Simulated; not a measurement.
## LuFe2B2: B vacancy

All numbers are calculated (PBEsol, collinear spin, no spin-orbit coupling; PAW set soft_2, 420 eV, k-mesh 5×5×2 shifted by half a step), not measured.

The relaxed host crystal (no gap at this level of theory):

```cif
data_structure
_symmetry_space_group_name_H-M 'P 1'
_symmetry_Int_Tables_number 1
_cell_length_a 5.1641
_cell_length_b 5.1641
_cell_length_c 5.1641
_cell_angle_alpha 141.310
_cell_angle_beta 141.310
_cell_angle_gamma 55.869
_cell_volume 53.40
loop_
_atom_site_label
_atom_site_type_symbol
_atom_site_fract_x
_atom_site_fract_y
_atom_site_fract_z
_atom_site_occupancy
Lu1 Lu 0.00000 0.00000 0.00000 1
Fe1 Fe 0.75000 0.25000 0.50000 1
Fe2 Fe 0.25000 0.75000 0.50000 1
B1 B 0.38787 0.38787 0.00000 1
B2 B 0.61213 0.61213 0.00000 1
```

Supercell of 20 atoms, rows of the matrix [[-1,1,0],[-1,-1,-2],[-1,-1,0]] times the cell vectors; B vacancy at (0.388, 0.388, 0.000) in fractions of the cell above. Atoms are relaxed at the host's cell, from a start shaken by 0.03 Å near the defect. The cell loses 1 of its 8 B, so this is a heavily defective crystal.

How does the lattice relax around the defect?

Distances from the empty B site (Å), by shell of the perfect crystal:

```
shell  perfect crystal  relaxed, charge 0
  1 B             2.05               2.38
 4 Fe             2.12               2.12
```

```
charge  moment of the cell (μB)  gap of the cell on the mesh (eV)
     0                    10.88                              0.00
```

At charge 0 the unpaired electrons sit on atoms with moments (μB): 8 Fe of 1.23 to 1.48.

Formation energy of the neutral defect: 2.35 eV, taking atoms from and to the elements' standard states (no corrections for gases), so it belongs to those chemical potentials alone.

Caveats: small supercell, so energies and levels can be off by tenths of an eV; one random start near the defect, so other minima are possible; the structure is a trial one, which the measured volume doesn't suit well.

The relaxation is strongly one-sided: the boron facing the vacancy retreats from 2.05 to 2.38 Å, while the four Fe neighbours stay at 2.12 Å. The original B–B contact is already long for a covalent bond, so its loss leaves the remaining boron free to sink towards its own Fe layer, where it probably gains Fe 3d–B 2p overlap. The Fe atoms are held by their other Fe and B neighbours and hardly respond. The positive formation energy, relative to the elements, therefore probably reflects mainly lost Fe–B bonding rather than a broken boron pair.

The moment is spread over all eight Fe atoms, and its total requires them to be aligned in parallel. This points to exchange-split, itinerant Fe 3d bands rather than a spin trapped in a dangling bond at the vacancy, as expected in a metal, where screening and hybridisation work against a localised defect state. Without the moment of the vacancy-free cell, however, it remains open whether removing boron creates, strengthens or weakens this magnetism.

Wall times, where recorded: PBEsol single point (20 atoms), 6 s; PBEsol cell relaxation (2 runs, 5 atoms), 18 to 19 s each; PBEsol relaxation (19 atoms), 2.9 min. They ran on 8 threads of Intel Xeon 6975P-C (Granite Rapids). Launch command: `dft run input.yaml --threads 8 --pin off --max-ram 14336MiB --backend cpu --events-out ev --progress --plain --runs-dir out`. Each time covers all that its run computed. The machines were shared, and the program was a development build.
